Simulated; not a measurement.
# EuSe (rocksalt): exact exchange against the cheap answer

The task here is to estimate one member of a computed series from the others.

Computed with an electronic-structure code (DFT at several levels, plane waves, PAW, unless a step's input says otherwise).

1 further run of the same task is left out (set aside as unsound or not needed).

## The system as given

Symmetry: Fm-3m, No. 225, cubic system. Conventional cell: a = 6.178 Å, b = 6.178 Å, c = 6.178 Å, α = 90.00°, β = 90.00°, γ = 90.00°. Eu (site symmetry m-3m) is surrounded by 6 Se at 3.09 Å. Se (site symmetry m-3m) is surrounded by 6 Eu at 3.09 Å.

Coordinates:

```
Eu Se
1.0
     0.00000    3.08900    3.08900
     3.08900    0.00000    3.08900
     3.08900    3.08900    0.00000
Eu Se
1 1
Direct
  0.50000 0.50000 0.50000
  0.00000 0.00000 0.00000
```

At PBE+U (U_eff = 6 eV on Eu 4f), an earlier run found 1.06 GPa for this cell of 29.475 Å³/atom (6×6×6 mesh), gap on the mesh 0.75 eV, moments in the atoms' spheres Eu 6.89; Se -0.06 μB.

All runs below keep this geometry.

Levels to run, all on a 4×4×4 mesh: PBE with U = 6 eV on Eu 4f; PBE; r²SCANh; HSE06 form (fraction 0.15, screening 0.5 Å⁻¹); PBE0 form (fraction 0.05). Hardware: 4 threads of Arm Neoverse V2, shared host.

Set-up of the first run:

Contents of input.yaml:

```yaml
crystal:
  lattice:
    - [0.0, 3.0890002107, 3.0890002107]
    - [3.0890002107, 0.0, 3.0890002107]
    - [3.0890002107, 3.0890002107, 0.0]
  atoms:
    - { symbol: Eu, position: [0.5, 0.5, 0.5], spin: 7.58 }
    - { symbol: Se, position: [0.0, 0.0, 0.0] }
basis:
  ecutwfc: 420
  ecutrho_ratio: 4
kpoints:
  mp_grid: { grid: [4, 4, 4] }
hamiltonian:
  xc: pbe
  hubbard: { sites: [{ species: Eu, l: f, u_eff: 6.0 }] }
scf:
  occupations: { method: gaussian, width: 0.05 }
  lower_state_search: "off"
output:
  forces: true
  stress: true
  eigenvalues: true
  populations: true
  hubbard: { sites: [{ species: Eu, l: f }] }
  write_density: true
  write_potential: true
  elf: true
  volumetric_format: npy
magnetization:
  spin_polarized: true
checkpoint:
  read: start.run
  write: ck
  compress: false
  write_wavefunctions: false
  write_every: 100000
```

start.run is the folder with the converged state of an earlier run on this cell.

The run is started by

```sh
dft run input.yaml --threads 4 --pin off --max-ram 6144MiB --backend cpu --events-out ev --progress --plain --runs-dir out
```

Among the steps run: PBE with U = 6 eV on Eu 4f; PBE; r²SCANh; HSE06 form (fraction 0.15, screening 0.5 Å⁻¹); PBE0 form (fraction 0.05).

One of the session's tables, all rows but one given; the rest of the session is left out.

| level | largest spin moment (μB) |
| --- | --- |
| PBE with U = 6 eV on Eu 4f | 6.89 |
| PBE | ? |
| r²SCANh | 6.90 |
| HSE06 form (fraction 0.15, screening 0.5 Å⁻¹) | 6.87 |
| PBE0 form (fraction 0.05) | 6.84 |

Q: Estimate the row for PBE from the others.

The run gave: largest spin moment (μB): 6.79. In the column «largest spin moment (μB)» it is the lowest.

To keep in mind: «metal» means no gap on the mesh; bands that overlap can still move apart without opening one. Gaps are over this coarse mesh alone, and total energies of different levels can't be compared. The program warned that the SCF threshold is loose for the stress of this hybrid run. Warnings in the runs' records: stability check not made, stress scf threshold loose, stress exchange threshold loose, filled band counts differ across k points.

Cost: 6 timed runs behind this (inputs of 2 atoms) needed 0.89 to 23 s of wall time each (median 7.4 s), on 4 threads of Arm Neoverse V2. For example: PBE+U single point (2 runs), 0.89 to 1.1 s each; PBE single point, 1.1 s; r2SCANh single point, 23 s. The times give a sense of scale, and aren't a controlled comparison. The machines were shared, and the program was a development build.
